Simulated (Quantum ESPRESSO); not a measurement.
# BP (F-43m): from the cell to the phonon bands, part 2 of 4

How does BP (F-43m) vibrate, and is this structure a minimum?

Quantum ESPRESSO 7.5; DFT LDA, scalar-relativistic, plane waves, PseudoDojo norm-conserving pseudopotentials.

So far. Step 2 (A first look): A gap of 1.3 eV opens on this mesh, so the crystal is taken as an insulator; the start stands at -5.4 GPa. Step 4 (Self-consistent run for the response): The cell stands at -0.01 GPa, close enough for phonons.

### 5. Linear response on the mesh

Linear response treats each wavevector in the unit cell, with no supercell; the 4×4×4 mesh fixes the range of the force constants to be had.

File ph.in:

```
phonons
 &inputph
    prefix='x',
    outdir='./tmp',
    fildyn='x.dyn',
    tr2_ph=1.0d-18,
    epsil=.true.,
    ldisp=.true.,
    nq1=4,
    nq2=4,
    nq3=4,
 /
```

Command:

```console
OMP_NUM_THREADS=1 mpirun -n 4 ph.x -nk 4 -in ph.in > ph.out
```

Numbers of over 12 decimals in the logs are rounded to 6 here.

Output:

```text
[banners, grids, parts of the stress and lines that vanish by symmetry left out]
[banner, memory and clock lines left out]
Program PHONON v.7.5

[...]
Exchange-correlation= PW
                           (   1   4   0   0   0   0   0)
[...]
(   8 q-points):
[...]
kinetic-energy cut-off    =      84.0000  Ry
     charge density cut-off    =     336.0000  Ry
     convergence threshold     =      1.0E-18
[...]
Exchange-correlation= PW
                           (   1   4   0   0   0   0   0)
[...]
q = (   0.0000000   0.0000000   0.0000000 )
     25 Sym.Ops. (with q -> -q+G )
     G cutoff =  305.9710  (  15905 G-vectors)     FFT grid: ( 36, 36, 36)
     number of k points=    72
[...]
Mode symmetry, T_d (-43m)  point group:
[...]
Dielectric constant
[...]
End of electric fields calculation
          Dielectric constant in cartesian axis
          (       9.159297068       0.000000000      -0.000000000 )
          (       0.000000000       9.159297068       0.000000000 )
          (      -0.000000000       0.000000000       9.159297068 )
          Effective charges (d Force / dE) in cartesian axis without acoustic sum rule applied (asr)
           atom    1  B     Mean Z*:       -0.64515
      Ex  (       -0.64515       -0.00000       -0.00000 )
      Ey  (       -0.00000       -0.64515       -0.00000 )
      Ez  (       -0.00000       -0.00000       -0.64515 )
           atom    2  P     Mean Z*:        0.64151
      Ex  (        0.64151       -0.00000       -0.00000 )
      Ey  (       -0.00000        0.64151        0.00000 )
      Ez  (       -0.00000        0.00000        0.64151 )
          Effective charges Sum: Mean:       -0.00364
[...]
Effective charges (d Force / dE) in cartesian axis with asr applied:
           atom    1  B     Mean Z*:       -0.64333
[...]
atom    2  P     Mean Z*:        0.64333
[...]
Representation #   1 modes #   1   2   3
[...]
End of self-consistent calculation
     Convergence has been achieved
     Representation #   2 modes #   4   5   6
[...]
End of self-consistent calculation
     Convergence has been achieved
[...]
Dielectric constant in cartesian axis
          (       9.159297068       0.000000000      -0.000000000 )
          (       0.000000000       9.159297068       0.000000000 )
          (      -0.000000000       0.000000000       9.159297068 )
          Effective charges (d Force / dE) in cartesian axis without acoustic sum rule applied (asr)
           atom    1  B     Mean Z*:       -0.64515
      Ex  (       -0.64515       -0.00000       -0.00000 )
      Ey  (       -0.00000       -0.64515       -0.00000 )
      Ez  (       -0.00000       -0.00000       -0.64515 )
           atom    2  P     Mean Z*:        0.64151
      Ex  (        0.64151       -0.00000       -0.00000 )
      Ey  (       -0.00000        0.64151        0.00000 )
      Ez  (       -0.00000        0.00000        0.64151 )
          Effective charges Sum: Mean:       -0.00364
[...]
Effective charges (d Force / dE) in cartesian axis with asr applied:
           atom    1  B     Mean Z*:       -0.64333
[...]
atom    2  P     Mean Z*:        0.64333
[...]
Effective charges (d P / du) in cartesian axis
[...]
q = (    0.000000000   0.000000000   0.000000000 )
[...]
freq (    1) =      -0.015878 [THz] =      -0.529625 [cm-1]
     freq (    2) =      -0.015878 [THz] =      -0.529625 [cm-1]
     freq (    3) =      -0.015878 [THz] =      -0.529625 [cm-1]
     freq (    4) =      24.617863 [THz] =     821.163523 [cm-1]
     freq (    5) =      24.617863 [THz] =     821.163523 [cm-1]
     freq (    6) =      24.617863 [THz] =     821.163523 [cm-1]
[...]
Mode symmetry, T_d (-43m)  point group:
     freq (   1-   3) =         -0.5  [cm-1]   --> T_2  G_15 P_4   I+R
     freq (   4-   6) =        821.2  [cm-1]   --> T_2  G_15 P_4   I+R
[...]
Mode symmetry, C_3v (3m)   point group:
[...]
Representation #   1 mode #   1
[...]
End of self-consistent calculation
     Convergence has been achieved
     Representation #   2 mode #   2
[...]
End of self-consistent calculation
     Convergence has been achieved
     Representation #   3 modes #   3   4
[...]
Convergence has been achieved
     Representation #   4 modes #   5   6
[...]
Convergence has been achieved
[...]
q = (   -0.176776695   0.176776695  -0.176776695 )
[...]
freq (    1) =       5.366854 [THz] =     179.018992 [cm-1]
     freq (    2) =       5.366854 [THz] =     179.018992 [cm-1]
     freq (    3) =      10.559628 [THz] =     352.231264 [cm-1]
     freq (    4) =      23.831724 [THz] =     794.940749 [cm-1]
     freq (    5) =      23.831724 [THz] =     794.940749 [cm-1]
     freq (    6) =      24.299724 [THz] =     810.551556 [cm-1]
[...]
Mode symmetry, C_3v (3m)   point group:
     freq (   1-   2) =        179.0  [cm-1]   --> E    L_3
     freq (   3-   3) =        352.2  [cm-1]   --> A_1  L_1
     freq (   4-   5) =        794.9  [cm-1]   --> E    L_3
     freq (   6-   6) =        810.6  [cm-1]   --> A_1  L_1
[...]
Mode symmetry, C_3v (3m)   point group:
[...]
Representation #   1 mode #   1
[...]
Convergence has been achieved
     Representation #   2 mode #   2
[...]
Convergence has been achieved
     Representation #   3 modes #   3   4
[...]
Convergence has been achieved
     Representation #   4 modes #   5   6
[...]
Convergence has been achieved
[...]
q = (    0.353553391  -0.353553391   0.353553391 )
[...]
freq (    1) =       6.709742 [THz] =     223.812904 [cm-1]
     freq (    2) =       6.709742 [THz] =     223.812904 [cm-1]
[...]
Mode symmetry, C_3v (3m)   point group:
     freq (   1-   2) =        223.8  [cm-1]   --> E    L_3
     freq (   3-   3) =        518.0  [cm-1]   --> A_1  L_1
     freq (   4-   4) =        775.9  [cm-1]   --> A_1  L_1
     freq (   5-   6) =        782.7  [cm-1]   --> E    L_3
[...]
Mode symmetry, C_2v (mm2)  point group:
[...]
Convergence has been achieved
[...]
Convergence has been achieved
[...]
Convergence has been achieved
[...]
Convergence has been achieved
[...]
q = (    0.000000000   0.353553391   0.000000000 )
[...]
Mode symmetry, C_2v (mm2)  point group:
     freq (   1-   1) =        241.2  [cm-1]   --> B_1  D_3  S_3
     freq (   2-   2) =        241.2  [cm-1]   --> B_2  D_4  S_4
     freq (   3-   3) =        368.1  [cm-1]   --> A_1  D_1  S_1
     freq (   4-   4) =        765.9  [cm-1]   --> B_1  D_3  S_3
     freq (   5-   5) =        765.9  [cm-1]   --> B_2  D_4  S_4
     freq (   6-   6) =        823.6  [cm-1]   --> A_1  D_1  S_1
[...]
Mode symmetry, C_s (m)     point group:
[...]
q = (    0.530330086  -0.176776695   0.530330086 )
[...]
Mode symmetry, C_s (m)     point group:
     freq (   1-   1) =        284.8  [cm-1]   --> A''
     freq (   2-   2) =        367.8  [cm-1]   --> A'
     freq (   3-   3) =        465.3  [cm-1]   --> A'
     freq (   4-   4) =        718.4  [cm-1]   --> A'
     freq (   5-   5) =        747.0  [cm-1]   --> A''
     freq (   6-   6) =        805.6  [cm-1]   --> A'
[...]
Mode symmetry, C_s (m)     point group:
[...]
q = (    0.353553391   0.000000000   0.353553391 )
[...]
Mode symmetry, C_s (m)     point group:
     freq (   1-   1) =        263.0  [cm-1]   --> A''
     freq (   2-   2) =        358.1  [cm-1]   --> A'
     freq (   3-   3) =        418.8  [cm-1]   --> A'
     freq (   4-   4) =        730.2  [cm-1]   --> A'
     freq (   5-   5) =        758.5  [cm-1]   --> A''
     freq (   6-   6) =        807.6  [cm-1]   --> A'
[...]
Mode symmetry, D_2d (-42m) point group:
[...]
Representation #   3 modes #   3   4
[...]
Convergence has been achieved
     Representation #   4 modes #   5   6
[...]
Convergence has been achieved
[...]
q = (    0.000000000  -0.707106781   0.000000000 )
[...]
freq (    5) =      21.876528 [THz] =     729.722441 [cm-1]
     freq (    6) =      24.110792 [THz] =     804.249448 [cm-1]
[...]
Mode symmetry, D_2d (-42m) point group:
     freq (   1-   2) =        313.0  [cm-1]   --> E    X_5  W_3
     freq (   3-   3) =        536.8  [cm-1]   --> A_1  X_1  W_1
     freq (   4-   5) =        729.7  [cm-1]   --> E    X_5  W_3
     freq (   6-   6) =        804.2  [cm-1]   --> B_2  X_3  W_2
[...]
Mode symmetry, S_4 (-4)    point group:
[...]
Convergence has been achieved
[...]
Convergence has been achieved
[...]
Convergence has been achieved
[...]
Convergence has been achieved
     Representation #   5 mode #   5
[...]
End of self-consistent calculation
     Convergence has been achieved
     Representation #   6 mode #   6
[...]
End of self-consistent calculation
     Convergence has been achieved
[...]
q = (   -0.353553391  -0.707106781   0.000000000 )
[...]
freq (    1) =      11.109701 [THz] =     370.579732 [cm-1]
     freq (    2) =      12.521323 [THz] =     417.666390 [cm-1]
     freq (    3) =      13.320054 [THz] =     444.309167 [cm-1]
     freq (    4) =      20.499808 [THz] =     683.799975 [cm-1]
     freq (    5) =      21.876746 [THz] =     729.729693 [cm-1]
     freq (    6) =      24.047229 [THz] =     802.129233 [cm-1]
[...]
Mode symmetry, S_4 (-4)    point group:
     freq (   1-   1) =        370.6  [cm-1]   --> E*   W_2
     freq (   2-   2) =        417.7  [cm-1]   --> B    W_3
     freq (   3-   3) =        444.3  [cm-1]   --> A    W_1
     freq (   4-   4) =        683.8  [cm-1]   --> E    W_4
     freq (   5-   5) =        729.7  [cm-1]   --> B    W_3
     freq (   6-   6) =        802.1  [cm-1]   --> E*   W_2
```

Wall time 36 min (4 MPI ranks of Arm Neoverse V2, shared host).

Read from the output:

- miss of the charge sum rule: 0.003640 e
- largest acoustic frequency at the zone centre before the sum rule: -0.53 cm⁻¹
- highest optical zone-centre mode (no LO-TO term): 821.2 cm⁻¹
- lowest optical zone-centre mode: 821.2 cm⁻¹
- mean high-frequency dielectric constant: 9.159
- largest Born charge in size (third of the trace): 0.6452 e
- lowest mode on the q mesh (acoustic ones at the zone centre apart): 179.0 cm⁻¹

Frequencies (cm⁻¹) at each irreducible wavevector; negative means imaginary. Frequencies by wavevector:

| q (fractions) | star | mode 1 | mode 2 | mode 3 | mode 4 | mode 5 | mode 6 |
| --- | --- | --- | --- | --- | --- | --- | --- |
| 0 0 0 | 1 | -0.53 | -0.53 | -0.53 | 821.2 | 821.2 | 821.2 |
| 0 0 0.25 | 8 | 179 | 179 | 352.2 | 794.9 | 794.9 | 810.5 |
| 0 0 -0.5 | 4 | 223.8 | 223.8 | 518 | 775.9 | 782.7 | 782.7 |
| 0 0.25 0.25 | 6 | 241.2 | 241.2 | 368.1 | 765.9 | 765.9 | 823.6 |
| 0 0.25 -0.5 | 24 | 284.8 | 367.8 | 465.3 | 718.4 | 747 | 805.6 |
| 0 0.25 -0.25 | 12 | 263 | 358.1 | 418.8 | 730.2 | 758.5 | 807.6 |
| 0 -0.5 -0.5 | 3 | 313 | 313 | 536.8 | 729.7 | 729.7 | 804.2 |
| 0.25 -0.5 -0.25 | 6 | 370.6 | 417.7 | 444.3 | 683.8 | 729.7 | 802.1 |

Born charge (rows field, columns displacement), before the sum rule (e), principal values of the symmetric part by kind of site:

| atom | atoms with these values | low | middle | high | mean |
| --- | --- | --- | --- | --- | --- |
| B1 | 1 | -0.6452 | -0.6452 | -0.6452 | -0.6452 |
| P2 | 1 | 0.6415 | 0.6415 | 0.6415 | 0.6415 |

In full for P2:

```
0.6415 0.0000 0.0000
0.0000 0.6415 0.0000
0.0000 0.0000 0.6415
```

High-frequency dielectric tensor:

```
9.16 0.00 0.00
0.00 9.16 0.00
0.00 0.00 9.16
```

The acoustic modes at Γ come out as far as 0.5 cm⁻¹ from zero, where they should vanish, a small numerical error; the Born charges miss their sum rule by 0.0036 e, which is good.

### 6. Force constants in real space

The dynamical matrices of the mesh are Fourier-transformed to force constants in real space, after the long-range dipole part is taken out.

File q2r.in:

```
 &input
    fildyn='x.dyn',
    zasr='simple',
    flfrc='x.fc',
 /
```

Command:

```console
q2r.x < q2r.in > q2r.out
```

Output:

```text
[banners, grids, parts of the stress and lines that vanish by symmetry left out]
[banner, memory and clock lines left out]
Program Q2R v.7.5

  reading grid info from file x.dyn0

  reading force constants from file x.dyn1
 macroscopic fields = T
   9.15930   0.00000  -0.00000
   0.00000   9.15930   0.00000
[...]
na=            1
[...]
na=            2
[...]
-0.00000   0.64151   0.00000
  -0.00000   0.00000   0.64151
  alpha Ewald:   0.910628
  nqs=            1
 q=   0.00000000  0.00000000  0.00000000
  reading force constants from file x.dyn2
  alpha Ewald:   0.910628
  nqs=            8
 q=  -0.17677670  0.17677670 -0.17677670
[...]
reading force constants from file x.dyn7
  alpha Ewald:   0.910628
  nqs=            3
[...]
reading force constants from file x.dyn8
  alpha Ewald:   0.910628
  nqs=            6
[...]
q=   0.00000000 -0.35355339 -0.70710678
 q=   0.00000000  0.35355339 -0.70710678

      q-space grid ok, #points =   64

      fft-check warning: sum of imaginary terms = 1.218457E-10
```

Wall time 0.48 s (1 thread).

### 7. Dispersion

From the force constants any wavevector is cheap; points of the mesh come back as solved, but for the sum rule and, in polar crystals, the LO-TO term at Γ; the rest is interpolation.

File matdyn.in:

```
 &input
    asr='simple',
    flfrc='x.fc',
    flfrq='x.freq',
    flvec='x.modes',
    q_in_band_form=.true.,
    q_in_cryst_coord=.true.,
 /
8
  0.0000000   0.0000000   0.0000000  12  ! GAMMA
  0.0000000   0.5000000   0.5000000  12  ! X
  0.0000000   0.6250000   0.3750000   1  ! U
 -0.3750000   0.3750000   0.0000000  12  ! K
  0.0000000   0.0000000   0.0000000  12  ! GAMMA
  0.0000000   0.5000000   0.0000000  12  ! L
 -0.2500000   0.5000000   0.2500000  12  ! W
  0.0000000   0.5000000   0.5000000   1  ! X
```

Command:

```console
matdyn.x -in matdyn.in > matdyn.out
```

Output:

```text
[banner, memory and clock lines left out]
Program MATDYN v.7.5

 mass for atomic type   1 not given; uses mass from file x.fc
 mass for atomic type   2 not given; uses mass from file x.fc
```

It took 0.48 s on 1 thread.

Numbers from this step:

| Quantity | Value |
| --- | --- |
| lowest frequency on the path | 0 cm⁻¹ |

Matdyn.x, sum rule simple. Phonon branches along the path, in cm⁻¹:

| point | branch 1 | branch 2 | branch 3 | branch 4 | branch 5 | branch 6 |
| --- | --- | --- | --- | --- | --- | --- |
| Γ | 0 | 0 | 0 | 821 | 821 | 829 |
| halfway | 241 | 241 | 368 | 766 | 766 | 824 |
| X | 313 | 313 | 537 | 730 | 730 | 804 |
| halfway | 313 | 346 | 521 | 717 | 730 | 805 |
| U | 310 | 405 | 480 | 692 | 734 | 809 |
| jump to K | 310 | 405 | 480 | 692 | 734 | 809 |
| halfway | 216 | 285 | 364 | 772 | 780 | 807 |
| Γ | 0 | 0 | 0 | 821 | 821 | 829 |
| halfway | 179 | 179 | 352 | 795 | 795 | 811 |
| L | 224 | 224 | 518 | 776 | 783 | 783 |
| halfway | 289 | 348 | 481 | 711 | 754 | 805 |
| W | 371 | 418 | 444 | 684 | 730 | 802 |
| halfway | 341 | 350 | 506 | 708 | 730 | 804 |
| X | 313 | 313 | 537 | 730 | 730 | 804 |

The phonon branches as a text plot (rows in cm⁻¹):

```
    812 |**************************************     *************
    777 |    ***               ***           *********
    743 |       ****************                   ** ***********
    708 |              ***  **                       ***    ****
    674 |                 **                            ****
    639 |
    605 |
    570 |
    535 |           ****                                       **
    501 |         **    **                      ******       **
    466 |        *        **                   *      ***  **
    432 |       *         *****               *          **
    397 |                *   * *             *         **  **
    363 |      *        *     * *           *         *  *****
    328 |     *     ******     * *                   * **     ***
    294 |        ***      ****  *          *          *
    259 |    *  *             *   *       *        ***
    225 |     **               *** *          *******
    190 |   **                   **      *  **
    155 |                         ***      *
    121 |  **                      *    * *
     86 |  *                        *** **
     52 | *                          **
     17 |*                             *
         Γ           X  U|K            Γ         L        W     X
```

All branches are real along the path.

### 8. Sums over the zone

Sums over the zone need many more wavevectors than were solved, so the interpolation is sampled on a dense mesh.

File matdyn.in:

```
 &input
    asr='simple',
    flfrc='x.fc',
    dos=.true.,
    fldos='x.dos',
    nk1=17,
    nk2=17,
    nk3=17,
    deltaE=1.0,
 /
```

Command:

```console
matdyn.x -in matdyn.in > matdyn.out
```

Output:

```text
[banner, memory and clock lines left out]
Program MATDYN v.7.5

 mass for atomic type   1 not given; uses mass from file x.fc
 mass for atomic type   2 not given; uses mass from file x.fc
```

Run time: 7.5 s. Hardware: 1 thread.

Numbers from this step:

```
share of modes beyond 3i cm⁻¹ on the dense interpolated mesh : 0
zero-point energy per atom                                   : 102.9 meV
heat capacity at 300 K                                       : 14.46 J/(mol atoms K)
vibrational entropy at 300 K                                 : 9.841 J/(mol atoms K)
```

The phonon density of states has structure finer than the step of the table below, so its rows give means over 25 cm⁻¹, whole bins alone (the curve runs from 0 to 830 cm⁻¹). Peaks (cm⁻¹: height): total 315.0: 0.0165, 735.0: 0.0329, 805.0: 0.124; B 735.0: 0.0272, 805.0: 0.109; P 315.0: 0.0135, 465.0: 0.0135, 735.0: 0.00571, 805.0: 0.0145.

Tetrahedra. Phonon density of states against wavenumber; means over each step; values in 1/cm⁻¹/cell:

| wavenumber (cm⁻¹) | total | B | P |
| --- | --- | --- | --- |
| 25 | 1.4e-5 | 2.0e-6 | 1.0e-5 |
| 50 | 9.2e-5 | 2.6e-5 | 7.0e-5 |
| 75 | 2.7e-4 | 7.1e-5 | 1.9e-4 |
| 100 | 5.6e-4 | 1.4e-4 | 4.2e-4 |
| 125 | 9.1e-4 | 2.3e-4 | 6.8e-4 |
| 150 | 0.00149 | 3.7e-4 | 0.00112 |
| 175 | 0.00230 | 5.5e-4 | 0.00174 |
| 200 | 0.00372 | 8.7e-4 | 0.00285 |
| 225 | 0.00746 | 0.00169 | 0.00577 |
| 250 | 0.00990 | 0.00215 | 0.00774 |
| 275 | 0.0111 | 0.00228 | 0.00884 |
| 300 | 0.0137 | 0.00260 | 0.0111 |
| 325 | 0.0129 | 0.00226 | 0.0106 |
| 350 | 0.00913 | 0.00145 | 0.00769 |
| 375 | 0.00750 | 0.00110 | 0.00640 |
| 400 | 0.00738 | 1.0e-3 | 0.00639 |
| 425 | 0.00459 | 5.7e-4 | 0.00402 |
| 450 | 0.0104 | 7.2e-4 | 0.00972 |
| 475 | 0.0108 | 5.4e-4 | 0.0102 |
| 500 | 0.00476 | 1.5e-4 | 0.00461 |
| 525 | 9.9e-4 | 1.7e-5 | 9.7e-4 |
| 550 | 3.0e-6 | 0 | 3.0e-6 |
| 575 | 0 | 0 | 0 |
| 600 | 0 | 0 | 0 |
| 625 | 0 | 0 | 0 |
| 650 | 0 | 0 | 0 |
| 675 | 7.9e-4 | 7.8e-4 | 1.1e-5 |
| 700 | 0.0106 | 0.0101 | 5.4e-4 |
| 725 | 0.0183 | 0.0156 | 0.00266 |
| 750 | 0.0248 | 0.0202 | 0.00464 |
| 775 | 0.0184 | 0.0145 | 0.00396 |
| 800 | 0.0402 | 0.0345 | 0.00564 |

Harmonic thermodynamic functions per atom, summed over the density of states scaled to three modes an atom; melting is ignored. Thermodynamic functions:

| T (K) | F_vib (meV/atom) | S (J/mol-atom/K) | C_V (J/mol-atom/K) |
| --- | --- | --- | --- |
| 0 | 102.9 | 0 | 0 |
| 50 | 102.9 | 0.096 | 0.365 |
| 100 | 102.7 | 1.019 | 2.898 |
| 200 | 99.66 | 5.027 | 9.326 |
| 300 | 91.97 | 9.841 | 14.46 |
| 400 | 79.33 | 14.5 | 17.81 |
| 500 | 62.07 | 18.72 | 19.91 |
| 600 | 40.69 | 22.47 | 21.24 |
| 700 | 15.64 | 25.82 | 22.12 |
| 800 | -12.7 | 28.81 | 22.73 |
| 900 | -43.99 | 31.52 | 23.16 |
| 1000 | -77.94 | 33.97 | 23.49 |

At 300 K the heat capacity has reached 58 % of the Dulong-Petit value.

### 9. Zone-centre analysis

A rigid shift of the crystal must cost nothing, but grids and finite bases break this; the acoustic sum rule is imposed before the matrix is diagonalised again. With Born charges the intensities follow, and the static dielectric tensor.

File dynmat.in:

```
 &input
    fildyn='x.dyn1',
    asr='simple',
    fileig='dynmat.eig',
    lperm=.true.,
 /
```

Command:

```console
dynmat.x -in dynmat.in > dynmat.out
```

Output:

```text
[banner, memory and clock lines left out]
Program DYNMAT v.7.5

     Reading Dynamical Matrix from file x.dyn1
     ...Force constants read
     ...epsilon and Z* read
     A direction for q was not specified:TO-LO splitting will be absent

     Polarizability (A^3 units)
     multiply by 0.268834 for Clausius-Mossotti correction
        14.665007    0.000000   -0.000000
         0.000000   14.665007    0.000000
        -0.000000    0.000000   14.665007

     IR activities are in (D/A)^2/amu units

# mode   [cm-1]    [THz]      IR
    1     -0.00   -0.0000    0.0000
    2      0.00    0.0000    0.0000
    3      0.00    0.0000    0.0000
    4    821.16   24.6179    1.1916
    5    821.16   24.6179    1.1916
    6    821.16   24.6179    1.1916

Electronic dielectric permittivity tensor (relative, adimensional)
         9.159297    0.000000   -0.000000
         0.000000    9.159297    0.000000
        -0.000000    0.000000    9.159297

 ... with zone-center polar mode contributions
         9.326166    0.000000    0.000000
         0.000000    9.326166    0.000000
         0.000000    0.000000    9.326166
```

Run time: 0.47 s. Hardware: 1 thread.

Read from the output:

```
mean static dielectric constant : 9.326
```

Unit eigenvectors of the mass-weighted matrix after the sum rule; no LO-TO term. The modes at Γ (shares of kinetic energy by element, %):

| mode | frequency (cm⁻¹) | symmetry | B % | P % |
| --- | --- | --- | --- | --- |
| 1 | 0.0 | acoustic | 26 | 74 |
| 2 | 0.0 | acoustic | 26 | 74 |
| 3 | 0.0 | acoustic | 26 | 74 |
| 4 | 821.2 | T2 | 74 | 26 |
| 5 | 821.2 | T2 | 74 | 26 |
| 6 | 821.2 | T2 | 74 | 26 |

Displacements in mode 5 (821.2 cm⁻¹), the largest set to 1:
```
B1   0.00  0.00  1.00
P2   0.00  0.00 -0.35
```

Degenerate modes summed, no LO-TO term. Lines of the infrared spectrum (strongest = 100):

| position (cm⁻¹) | lines merged | label | IR intensity, relative |
| --- | --- | --- | --- |
| 821 | 3 | T2 | 100 |

Static dielectric tensor (ions relaxed, fixed cell):

```
9.33 0.00 0.00
0.00 9.33 0.00
0.00 0.00 9.33
```

The rule moves no optical mode by more than 0.1 cm⁻¹.

(Part 2 of 4 ends here.)

[Host names and launcher messages were left out of these logs when they were recorded.]

[Logs are printed without paths, hosts, clocks, repeated set-up lines and the standing remarks that a program may print on its own settings, such as how far it seeks lower states.]

[Hosts, paths, dates, database ids (printed as entryN), source tags and the programs' standing remarks are cut or masked in the printed files.]
